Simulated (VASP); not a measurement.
Here is a VASP 6.6.1 calculation.

INCAR

```
ALGO     = Fast           # electronic algorithm
EDIFF    = 1E-6           # SCF threshold, eV
ENCUT    = 520            # plane-wave cutoff, eV
GGA      = BF             # functional
ISIF     = 2              # what is computed and relaxed
ISMEAR   = 0              # smearing method
LASPH    = True           # aspherical terms in the spheres
LCHARG   = False          # write CHGCAR
LREAL    = False          # projectors in reciprocal space
LUSE_VDW = True         
LWAVE    = False          # write WAVECAR
NBANDS   = 22             # bands
NELM     = 60             # most SCF steps
PREC     = Accurate       # precision mode
SIGMA    = 0.01           # smearing width, eV
ZAB_VDW  = -1.8867
```

KPOINTS

```
k-points
0
Gamma
  1 1 1
```

The input POSCAR:

```
H2CO
1.0
   13.0000000000      0.0000000000      0.0000000000
    0.0000000000     12.0000000000      0.0000000000
    0.0000000000      0.0000000000     12.0000000000
C O H
2 2 4
Cartesian
    5.5261000600      6.5308500000      5.5776500400
    6.6144000000      6.2843499600      6.3018500400
    7.6575999500      7.1214500400      6.3736500000
    6.8380999700      5.1848499600      7.0588500000
    5.4539999800      7.4446500000      5.0091500400
    4.7082999600      5.8255500000      5.5504500000
    8.3177000400      6.7268499600      6.9530499600
    6.0800000300      4.5973500000      6.9935499600
```

Potentials or basis: VASP PAW PBE potentials, release 64 (C, O, H).

Command:

```bash
$ cat potpaw_PBE.64/C/POTCAR potpaw_PBE.64/O/POTCAR potpaw_PBE.64/H/POTCAR > POTCAR
$ mpirun -np 1 vasp_gam > vasp.out
```

Question: Estimate the gap between the frontier levels.

Answer: 4.02 eV.

Question: Estimate the largest force.

Answer: 0.819 eV/Å.

Forces on the atoms (eV/Å):
```
C   -0.446  0.149 -0.321
C   -0.409  0.049 -0.247
O    0.548  0.606 -0.059
O    0.246 -0.606  0.483
H   -0.024 -0.041  0.010
H    0.028  0.043 -0.011
H    0.200 -0.019  0.118
H   -0.142 -0.181  0.028
```

Caveat: the PAW data sets were made with another functional, which shifts forces and pressure a little.

The BEEF-vdW single point behind this (8 atoms in its input) needed 26 min of wall time on one MPI rank of Intel Xeon 6975P-C (Granite Rapids). The host was shared with other jobs.
